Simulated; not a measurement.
## CaCl2: rattling a relaxed structure

It comes from a database structure that was distorted and then relaxed.

Level of theory: DFT PBE, scalar-relativistic, plane waves, PAW. Plane waves to 420 eV, a k mesh through Γ of 6×6×6 on the computed 3-atom cell and Gaussian smearing (0.02 eV); no spin polarisation.

The cell below (3 atoms, space group Fm-3m (No. 225)) is relaxed within its symmetry.

```cif
data_structure
_symmetry_space_group_name_H-M 'P 1'
_symmetry_Int_Tables_number 1
_cell_length_a 4.7697
_cell_length_b 4.7697
_cell_length_c 4.7697
_cell_angle_alpha 60.000
_cell_angle_beta 60.000
_cell_angle_gamma 60.000
_cell_volume 76.73
loop_
_atom_site_label
_atom_site_type_symbol
_atom_site_fract_x
_atom_site_fract_y
_atom_site_fract_z
_atom_site_occupancy
Ca1 Ca 0.50000 0.50000 0.50000 1
Cl1 Cl 0.25000 0.25000 0.25000 1
Cl2 Cl 0.75000 0.75000 0.75000 1
```

For the test a repeat of it with 6 atoms (edges 4.77, 4.77, 8.26 Å) was strained at random (σ = 1.5 % a component), the atoms were moved at random (σ = 0.05 Å), and all was relaxed again on a coarse 4×4×4 mesh (in the run’s order of axes) with 0.10 eV smearing, with no symmetry imposed.

Problem. What happens?

Solution. It returns, within 1 meV/atom of the unmoved cell on that mesh and with the same symmetry when read at 0.1 Å (P-1 at 0.01 Å, so small strains and shifts remain). No instability shows in this cell; modes of other wave vectors, which need another repeat, aren't tested.

Wall-clock times, where recorded: PBE single point (6 atoms), 6.3 s; PBE cell relaxation (2 runs, 3 to 6 atoms), 10 to 98 s each. They ran on one thread of Intel Xeon at 2.5 GHz (Skylake/Cascade Lake). Launch command: `dft run input.yaml --threads 1 --pin off --max-ram 2560MiB --backend cpu --events-out ev --progress --plain --runs-dir out`. Each time covers all that its run computed. The hosts were shared with other jobs. The program was a development build.
